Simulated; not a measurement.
# RuSe₂: input and output

input.yaml

```yaml
crystal:
  lattice:
    - [5.943597, -0.400678, 0.754437]
    - [0.329304, 5.463718, -0.059709]
    - [-0.012401, -0.629265, 6.897784]
  atoms:
    - { symbol: Ru, position: [0.933048, 0.498187, 0.289848] }
    - { symbol: Ru, position: [0.650563, 0.498643, 0.662259] }
    - { symbol: Ru, position: [0.473771, 0.997437, 0.70276] }
    - { symbol: Ru, position: [0.675541, 0.18369, 0.039482] }
    - { symbol: Se, position: [0.195089, 0.600216, 0.716036] }
    - { symbol: Se, position: [0.433576, 0.689038, 0.378014] }
    - { symbol: Se, position: [0.396439, 0.56503, 0.017924] }
    - { symbol: Se, position: [0.392634, 0.228946, 0.387636] }
    - { symbol: Se, position: [0.761362, 0.989319, 0.366322] }
    - { symbol: Se, position: [0.01568, 0.190972, 0.604225] }
    - { symbol: Se, position: [0.160518, 0.915906, 0.20371] }
    - { symbol: Se, position: [0.127361, 0.213738, 0.94948] }
kpoints:
  mp_grid: { grid: [3, 4, 3], shift: [0.0, 0.0, 0.5] }
magnetization:
  spin_polarized: false
scf:
  occupations: { method: fermi_dirac }
  lower_state_search: "off"
  max_iter: 200
hamiltonian:
  pseudopotentials: { kind: paw }
  xc: r2scan
basis:
  ecutwfc: 500
  fft_grid_basis: typed
output:
  forces: true
  stress: true
  eigenvalues: true
  populations: true
  elf: true
  write_potential: true
  volumetric_format: npy
  dos:
    e_range: [-12, 8]
    de: 0.05
    projected: { site_lists: { Ru: [Ru], Se: [Se] } }
checkpoint:
  read: saved_state
```

The saved state is an earlier solution for the same cell, perhaps on another mesh. 

Excerpt of what it printed:

```
Free energy (F): -67373.8992 eV
Harris-Foulkes:  -67373.8992 eV  (|F-HF|=2.76e-8)
Internal energy: -67373.4601 eV  (E = F + TS)
E sigma→0 (E₀):  -67373.6796 eV
Entropy (-TS):   -0.4391 eV (-36.591 meV/atom)
Fermi energy:    13.9480 eV
--- Per-component energies (eV) ---
  E_band       = -3413.7422
  E_kinetic    = 3014.4833
  E_local      = -24641.9736  (includes V_loc(G=0)·N_el)
  E_nonlocal   = -3353.2848
  E_hartree    = 11322.1958
  E_xc         = -1516.2759
  E_vxc        = -1904.7157  (∫ρ·V_xc dr)
  E_paw        = -29333.4528  (= ΣΔE_a)
  E_vpaw       = 710.6167  (= ΣTr[D̂ρ^β])
  E_aug_tail   = -0.0013  (compensation charges beyond the density's cutoff)
  E_vtau       = 116.7486  (kinetic-family band-sum trace: ∫τ·v_τ [+ j·A + Jᵃ·Aᵃ] dr)
  E_ewald      = -22849.7887
  E_core_change = -15.3620  (= ΣΔE_core)
  E_smearing   = -0.4391  (= −TS)
--- Forces (eV/Å), atoms counted from 1 ---
  atom   1  Ru    -0.5687     0.0357     0.3338
  atom   2  Ru    -1.2726    -0.5224    -0.3180
  atom   3  Ru     0.6264     0.1389    -0.5510
  atom   4  Ru    -0.1844     0.8666     0.2647
  atom   5  Se     0.4484     2.3779     0.4387
  atom   6  Se     0.8567    -0.7478     1.9430
  atom   7  Se     3.7686    -1.0616    -1.2024
  atom   8  Se     1.3379     0.4449    -0.0652
  atom   9  Se     0.6306    -0.6461    -0.9670
  atom  10  Se    -2.6455     1.3054     0.1563
  atom  11  Se    -1.1419    -0.9366    -0.6538
  atom  12  Se    -1.8553    -1.2549     0.6209
--- Stress (GPa, compression-positive) ---
        3.6809       1.9618       2.7211
        1.9618       7.3934       2.2604
        2.7211       2.2604       2.4647
  P = ⅓ Tr σ = 4.5130 GPa (45.130 kbar)
--- Löwdin populations: 12 sites ---
  site symbol       q [e]
     0     Ru     15.9742
     1     Ru     15.9353
     2     Ru     15.9554
     3     Ru     15.9521
     4     Se     16.0217
     5     Se     15.8439
     6     Se     15.8814
     7     Se     15.8496
     8     Se     15.8678
     9     Se     15.9175
    10     Se     15.8809
    11     Se     15.9199
  spilling = 0.0052 (of n_electrons = 192.0000)
```

Total energies depend on the potentials used, so only differences within one code and one set of settings carry meaning.

Origin: a disordered cell, so it need not be a known compound. Caveats: many states at the Fermi level without spin polarisation, so a magnetic state may lie lower; the k mesh is coarse if the cell is a metal; atoms or cell far from equilibrium.

Time and hardware: the run behind this (12 atoms in its input) took 2.5 min of wall time on 2 threads (processor not recorded). The program was a development build.
